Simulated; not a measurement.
The calculation used an electronic-structure code, DFT PBE, scalar-relativistic, plane waves, PAW. All cells share a 420 eV cutoff and Γ-centred k meshes spaced about 0.3 Å⁻¹ or finer (0.25 for metals, 2π included). No spin polarisation in the final relaxations.

All energies are static (0 K, no zero-point motion). All come from trial cells, and lower structures may exist.

**Question.** Order these relaxed structures of Ge₃Br₄ by energy, lowest first, with the energy over the lowest of them.
A.

```xyz
14
Lattice="-6.4994 6.4994 3.6797 6.4994 -6.4994 3.6797 6.4994 6.4994 -3.6797" Properties=species:S:1:pos:R:3 pbc="T T T"
Ge    1.2269    7.7264    0.0000
Ge    1.2269    5.2725    3.6797
Ge    5.2725   -1.2269    3.6797
Ge    6.4994    0.0000    1.8399
Ge    5.2725    1.2269    0.0000
Ge    0.0000    6.4994    1.8399
Br    3.5268    7.3697    0.0000
Br    0.8703   10.0262    0.0000
Br    0.8703    2.9726    3.6797
Br    3.5268    5.6292    3.6797
Br    2.9726   -0.8703    3.6797
Br    5.6292   -3.5268    3.6797
Br    2.9726    0.8703    0.0000
Br    5.6292    3.5268    0.0000
```

B.

```xyz
7
Lattice="4.1755 0.0000 0.0000 -2.0878 3.6161 0.0000 0.0000 0.0000 16.0831" Properties=species:S:1:pos:R:3 pbc="T T T"
Ge    2.0878    1.2054   15.7290
Ge    0.0000    2.4107    0.3540
Ge    0.0000    0.0000    8.0415
Br    2.0878    1.2054   13.3878
Br    0.0000    2.4107    2.6953
Br    0.0000    2.4107    9.5948
Br    2.0878    1.2054    6.4882
```

**Answer.** B (0 meV/atom), A (69 meV/atom). Forms: B P-3m1; A I4/mcm. Counting Br atoms around Ge (those within 1.25 times the shortest such distance or 1.15 times the sum of covalent radii; the shortest distance is added where it is long for a bond; a slash parts the counts of unlike sites): B has Ge 1/6 from 2.9 Å; A has Ge 2/8 from 4.1 Å. B holds Ge–Ge nets (shortest 2.51 Å); A holds Ge–Ge chains (shortest 2.53 Å).

Weakly bound directions are ill-defined at this level, which has no dispersion term (P-3m1, I4/mcm), and this can change margins and order among such cells. Kohn–Sham gaps at this level usually fall short of measured ones. The zero gap of P-3m1 may come from the functional, which often closes small gaps, or the cell may be a true semimetal. The P-3m1 cell has imaginary phonons, to 56i cm⁻¹ on its k mesh, which in a cell without a gap can be an artefact. Without a clear test, and held by symmetry: I4/mcm. Some types were kept out of the candidates beforehand, so the set may lack a known form.

Cost: 4 of the runs behind this (PBE cell relaxation; inputs of 7 to 14 atoms) needed 78 s to 5.5 min of wall time each, on one thread of Intel Xeon at 2.5 GHz (Skylake/Cascade Lake). Launch command: `dft run input.yaml --threads 1 --pin off --max-ram 2560MiB --backend cpu --events-out ev --progress --plain --runs-dir out`. The hosts were shared, and the program was a development build.
